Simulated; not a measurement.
# Ga2SbN: clamped-ion elastic tensor

The calculation used DFT PBE, scalar-relativistic, plane waves, PAW. Settings: 420 eV plane-wave cutoff, Γ-centred 12×12×12 mesh, Fermi-Dirac smearing of 0.15 eV. No spin polarisation.

Equilibrium structure at this level:
```
CELL_PARAMETERS angstrom
1.85077 1.06854 6.70971
-1.85077 1.06854 6.70971
0.00000 -2.13708 6.70971
ATOMIC_POSITIONS crystal
Ga 0.02703 0.02703 0.02703
Ga 0.47992 0.47992 0.47992
Sb 0.61903 0.61903 0.61903
N 0.12402 0.12402 0.12402
```

The cell was built by swapping an element in a database structure (itself possibly hypothetical) and relaxing; it need not be the stable form of this composition. In a metal, frequencies and elastic constants depend on the k mesh and the smearing, soft modes and shear constants most.

Problem. Give the clamped-ion elastic constants (GPa, Voigt order xx yy zz yz xz xy, on the axes of the cell above).

Solution.
C11 = 102.5, C12 = 41.7, C13 = 46.5, C14 = -18.6, C22 = 102.5, C23 = 46.5, C24 = 18.6, C33 = 155.5, C44 = 34.6, C55 = 34.6, C56 = -18.6, C66 = 30.4 GPa; the others vanish.

Cost: 1 run of about 13 core-minutes, on Intel Xeon Platinum 8259CL (Skylake/Cascade Lake) (shared hosts).